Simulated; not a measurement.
AlIn3Sb4, ordered on the zincblende lattice (R3m) with 8 atoms a cell: a relaxation of cell and atoms (PBE). The starting cell was estimated from covalent radii.

```yaml
crystal:
  lattice:
    - [2.2285253556, 1.2866397139, 14.5566666667]
    - [-2.2285253556, 1.2866397139, 14.5566666667]
    - [0.0, -2.5732794279, 14.5566666667]
  atoms:
    - { symbol: Al, position: [1.0, 0.0, 0.0] }
    - { symbol: In, position: [0.25, 0.25, 0.25] }
    - { symbol: In, position: [0.5, 0.5, 0.5] }
    - { symbol: In, position: [0.75, 0.75, 0.75] }
    - { symbol: Sb, position: [0.3125, 0.3125, 0.3125] }
    - { symbol: Sb, position: [0.5625, 0.5625, 0.5625] }
    - { symbol: Sb, position: [0.8125, 0.8125, 0.8125] }
    - { symbol: Sb, position: [0.0625, 0.0625, 0.0625] }
kpoints:
  mp_grid: { grid: [6, 6, 6] }
hamiltonian:
  xc: pbe
scf:
  occupations: { method: fermi_dirac, width: 0.02 }
relax:
  f_tol: 0.005
  cell: {}
```

The trajectory has 6 recorded frames, each with fractional positions and then forces in eV/Å along x, y and z. The last, and any step after a large change of cell, is solved on a basis re-selected at its cell; pressure is positive in compression.

Step 1: energy 0.0 meV/atom from step 1, largest force component 1.015 eV/Å, pressure +5.71 GPa; a = 14.782 Å, b = 14.782 Å, c = 14.782 Å, α = 17.34°, β = 17.34°, γ = 17.34°
```
Al 0.0000 0.0000 0.0000     0.000   0.000   0.061
In 0.2500 0.2500 0.2500     0.000   0.000  -0.008
In 0.5000 0.5000 0.5000     0.000   0.000  -0.003
In 0.7500 0.7500 0.7500     0.000   0.000  -0.058
Sb 0.3125 0.3125 0.3125     0.000   0.000   1.015
Sb 0.5625 0.5625 0.5625     0.000   0.000   0.000
Sb 0.8125 0.8125 0.8125     0.000   0.000  -0.003
Sb 0.0625 0.0625 0.0625     0.000   0.000  -1.005
```

Step 2: energy -66.2 meV/atom from step 1, largest force component 0.570 eV/Å, pressure -0.43 GPa; a = 15.368 Å, b = 15.368 Å, c = 15.368 Å, α = 17.36°, β = 17.36°, γ = 17.36°
```
Al 0.9997 0.9997 0.9997     0.000   0.000  -0.057
In 0.2515 0.2515 0.2515     0.000   0.000   0.289
In 0.5000 0.5000 0.5000     0.000   0.000  -0.012
In 0.7488 0.7488 0.7488     0.000   0.000  -0.272
Sb 0.3170 0.3170 0.3170     0.000   0.000  -0.511
Sb 0.5628 0.5628 0.5628     0.000   0.000   0.137
Sb 0.8121 0.8121 0.8121     0.000   0.000  -0.145
Sb 0.0582 0.0582 0.0582     0.000   0.000   0.570
```

Task: Estimate where the relaxation ends.

Result:
Step 3: energy -71.8 meV/atom from step 1, largest force component 0.105 eV/Å, pressure -0.28 GPa; a = 15.342 Å, b = 15.342 Å, c = 15.342 Å, α = 17.37°, β = 17.37°, γ = 17.37°
```
Al 0.0002 0.0002 0.0002     0.000   0.000  -0.020
In 0.2517 0.2517 0.2517     0.000   0.000   0.087
In 0.5000 0.5000 0.5000     0.000   0.000  -0.043
In 0.7481 0.7481 0.7481     0.000   0.000   0.037
Sb 0.3156 0.3156 0.3156     0.000   0.000  -0.002
Sb 0.5632 0.5632 0.5632     0.000   0.000  -0.007
Sb 0.8113 0.8113 0.8113     0.000   0.000   0.054
Sb 0.0599 0.0599 0.0599     0.000   0.000  -0.105
```

Step 4: energy -72.3 meV/atom from step 1, largest force component 0.027 eV/Å, pressure -0.04 GPa; a = 15.316 Å, b = 15.316 Å, c = 15.316 Å, α = 17.36°, β = 17.36°, γ = 17.36°
```
Al 0.9998 0.9998 0.9998     0.000   0.000   0.027
In 0.2521 0.2521 0.2521     0.000   0.000  -0.001
In 0.5000 0.5000 0.5000     0.000   0.000  -0.006
In 0.7481 0.7481 0.7481     0.000   0.000   0.010
Sb 0.3157 0.3157 0.3157     0.000   0.000  -0.010
Sb 0.5634 0.5634 0.5634     0.000   0.000  -0.007
Sb 0.8114 0.8114 0.8114     0.000   0.000   0.009
Sb 0.0595 0.0595 0.0595     0.000   0.000  -0.022
```

Step 5: energy -72.3 meV/atom from step 1, largest force component 0.003 eV/Å, pressure 0.00 GPa; a = 15.312 Å, b = 15.312 Å, c = 15.312 Å, α = 17.36°, β = 17.36°, γ = 17.36°
```
Al 0.9999 0.9999 0.9999     0.000   0.000  -0.003
In 0.2520 0.2520 0.2520     0.000   0.000   0.001
In 0.5000 0.5000 0.5000     0.000   0.000   0.002
In 0.7481 0.7481 0.7481     0.000   0.000   0.000
Sb 0.3157 0.3157 0.3157     0.000   0.000   0.000
Sb 0.5633 0.5633 0.5633     0.000   0.000  -0.001
Sb 0.8114 0.8114 0.8114     0.000   0.000  -0.001
Sb 0.0595 0.0595 0.0595     0.000   0.000   0.002
```

Step 6: energy -73.0 meV/atom from step 1, largest force component 0.003 eV/Å, pressure -0.01 GPa; a = 15.312 Å, b = 15.312 Å, c = 15.312 Å, α = 17.36°, β = 17.36°, γ = 17.36°
```
Al 0.9999 0.9999 0.9999     0.000   0.000  -0.003
In 0.2520 0.2520 0.2520     0.000   0.000   0.001
In 0.5000 0.5000 0.5000     0.000   0.000   0.002
In 0.7481 0.7481 0.7481     0.000   0.000  -0.001
Sb 0.3157 0.3157 0.3157     0.000   0.000   0.000
Sb 0.5633 0.5633 0.5633     0.000   0.000  -0.001
Sb 0.8114 0.8114 0.8114     0.000   0.000  -0.001
Sb 0.0595 0.0595 0.0595     0.000   0.000   0.002
```

In 5 steps the volume changed by +11.3 %; between the first SCF and the last, each on a basis chosen for its cell, the energy fell by 73.0 meV an atom. Final cell: it is trigonal, R3m (No. 160); a = 4.621 Å, c = 45.233 Å in the conventional setting, 34.85 Å³ an atom. Al is surrounded by 4 Sb at 2.69–2.78 Å; In is surrounded by 4 Sb at 2.85–2.88 Å; In is surrounded by 4 Sb at 2.85–2.86 Å; Sb is surrounded by 3 Al at 2.78 Å and 1 In at 2.88 Å; Sb is surrounded by 4 In at 2.85–2.86 Å; Sb is surrounded by 1 Al at 2.69 Å and 3 In at 2.85 Å.

Run as `dft run input.yaml --threads 4 --pin off --max-ram 6451MiB --backend cpu --events-out ev --progress --plain --runs-dir out`. Wall time 110 s on 4 threads of Arm Neoverse N1, with other jobs on the host; peak host memory 0.88 GiB.

Values at 0 K without nuclear motion; spin polarisation is off, and the phase may be a hypothetical one.
